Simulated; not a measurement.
The elements of this relaxed trial crystal are hidden behind letters.

```
lattice vectors (Å)
   1.7625    1.0176   17.7756
  -1.7625    1.0176   17.7756
   0.0000   -2.0352   17.7756
fractional positions
X 0.6383 0.6383 0.6383
X 0.3617 0.3617 0.3617
X 0.9064 0.9064 0.9064
X 0.0936 0.0936 0.0936
Z 0.1886 0.1886 0.1886
Z 0.8114 0.8114 0.8114
Q 0.0000 0.0000 0.0000
```

Method: DFT PBE, scalar-relativistic, plane waves, PAW. Plane waves to 420 eV, a 12×12×12 mesh through Γ for the 7-atom cell and 0.10 eV Gaussian smearing; no spin polarisation.

* Space group: R-3m (No. 166)
* Conventional cell: a = 3.525 Å, c = 53.327 Å
* Volume per atom: 27.33 Å³
* Density: 8.06 g/cm³
* Energy over the elements: −0.59 eV/atom
* Gap on the 12×12×12 mesh of the 7-atom cell: 0 eV (a metal)

Energies are uncorrected and count from the elements' standard states at the same level.

Question: X is a lanthanide, Z is a d-block element of period 6 and Q is a p-block element of period 2. Which elements are they?

Answer: X = La, Z = Hf, Q = O, so the formula is La4Hf2O. Density times volume gives a mean mass of 8.06 × 27.33/1.6605 = 132.7 u per atom, and this set has 132.7 u. Around La on its first site lie 3 O at 2.54 Å, 9 La at 3.53–3.65 Å and 3 La at 4.03 Å; Hf is surrounded by 3 Hf at 3.10 Å, 3 La at 3.40 Å and 6 Hf at 3.53 Å; O has 6 La at 2.54 Å; 1 more site not described. Other sets within the hints have nearly the same mass, so mass alone doesn't settle it; this one was computed.

These runs have no spin–orbit coupling, which can matter for Hf. The cell is a metal run without spin; a magnetic state may lie lower. A structure relaxed within its symmetry needn't be a true minimum. Another cell of the same search, in P4/mmm, lies 16 meV/atom lower, so this cell isn't the stable form at this level.

Timing: 3 of the runs behind this (PBE cell relaxation; inputs of 7 atoms) needed 2.1 to 24 min of wall time each, on one thread of Intel Xeon at 2.7 GHz. Launch command: `dft run input.yaml --threads 1 --pin off --max-ram 2560MiB --backend cpu --events-out ev --progress --plain --runs-dir out`. The hosts were shared, and the program was a development build.
